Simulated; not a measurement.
All numbers below come from an electronic-structure code, DFT PBE, scalar-relativistic, plane waves, PAW. Several structures of Ta₄Ge were relaxed, and the powder pattern of one of them was computed from 10° to 70° in 2θ (λ = 1.5406 Å; lines under 1 % are left out).

Cu Kα1 powder pattern (kinematic, no thermal factors).
```json
{"2θ (°)": "11.68", "relative intensity": "3"}
{"2θ (°)": "23.48", "relative intensity": "2"}
{"2θ (°)": "26.82", "relative intensity": "5"}
{"2θ (°)": "31.67", "relative intensity": "7"}
{"2θ (°)": "37.32", "relative intensity": "61"}
{"2θ (°)": "39.80", "relative intensity": "100"}
{"2θ (°)": "44.56", "relative intensity": "1"}
{"2θ (°)": "48.02", "relative intensity": "1"}
{"2θ (°)": "53.80", "relative intensity": "22"}
{"2θ (°)": "61.12", "relative intensity": "1"}
{"2θ (°)": "61.14", "relative intensity": "7"}
{"2θ (°)": "62.34", "relative intensity": "3"}
{"2θ (°)": "63.79", "relative intensity": "2"}
{"2θ (°)": "68.97", "relative intensity": "41"}
```

Question: Which structure gives it?
A.

```cif
data_structure
_symmetry_space_group_name_H-M 'I4/m'
_symmetry_Int_Tables_number 87
_cell_length_a 7.1590
_cell_length_b 7.1590
_cell_length_c 3.4843
_cell_angle_alpha 90.000
_cell_angle_beta 90.000
_cell_angle_gamma 90.000
_cell_volume 178.57
loop_
_atom_site_label
_atom_site_type_symbol
_atom_site_symmetry_multiplicity
_atom_site_Wyckoff_symbol
_atom_site_fract_x
_atom_site_fract_y
_atom_site_fract_z
_atom_site_occupancy
Ta1 Ta 8 h 0.79930 0.59295 0.00000 1
Ge1 Ge 2 a 0.00000 0.00000 0.00000 1
```

B.

```cif
data_structure
_symmetry_space_group_name_H-M 'I4/mmm'
_symmetry_Int_Tables_number 139
_cell_length_a 3.4048
_cell_length_b 3.4048
_cell_length_c 15.1460
_cell_angle_alpha 90.000
_cell_angle_beta 90.000
_cell_angle_gamma 90.000
_cell_volume 175.59
loop_
_atom_site_label
_atom_site_type_symbol
_atom_site_symmetry_multiplicity
_atom_site_Wyckoff_symbol
_atom_site_fract_x
_atom_site_fract_y
_atom_site_fract_z
_atom_site_occupancy
Ta1 Ta 4 e 0.00000 0.00000 0.19642 1
Ta2 Ta 4 e 0.00000 0.00000 0.40599 1
Ge1 Ge 2 a 0.00000 0.00000 0.00000 1
```

C.

```cif
data_structure
_symmetry_space_group_name_H-M 'R-3m:H'
_symmetry_Int_Tables_number 166
_cell_length_a 4.6765
_cell_length_b 4.6765
_cell_length_c 14.0660
_cell_angle_alpha 90.000
_cell_angle_beta 90.000
_cell_angle_gamma 120.000
_cell_volume 266.41
loop_
_atom_site_label
_atom_site_type_symbol
_atom_site_symmetry_multiplicity
_atom_site_Wyckoff_symbol
_atom_site_fract_x
_atom_site_fract_y
_atom_site_fract_z
_atom_site_occupancy
Ta1 Ta 6 c 0.66667 0.33333 0.73562 1
Ta2 Ta 6 c 0.00000 0.00000 0.79892 1
Ge1 Ge 3 a 0.00000 0.00000 0.00000 1
```

Answer: B. Its strongest line, at 2θ = 39.80°, has d = λ/(2 sin θ) = 2.263 Å and is the (1 0 5) reflection of the conventional I4/mmm cell with a = 3.405 Å, c = 15.146 Å. The others have their strongest lines at 38.1° (A); 38.5° (C).

The cells needn't be stable.
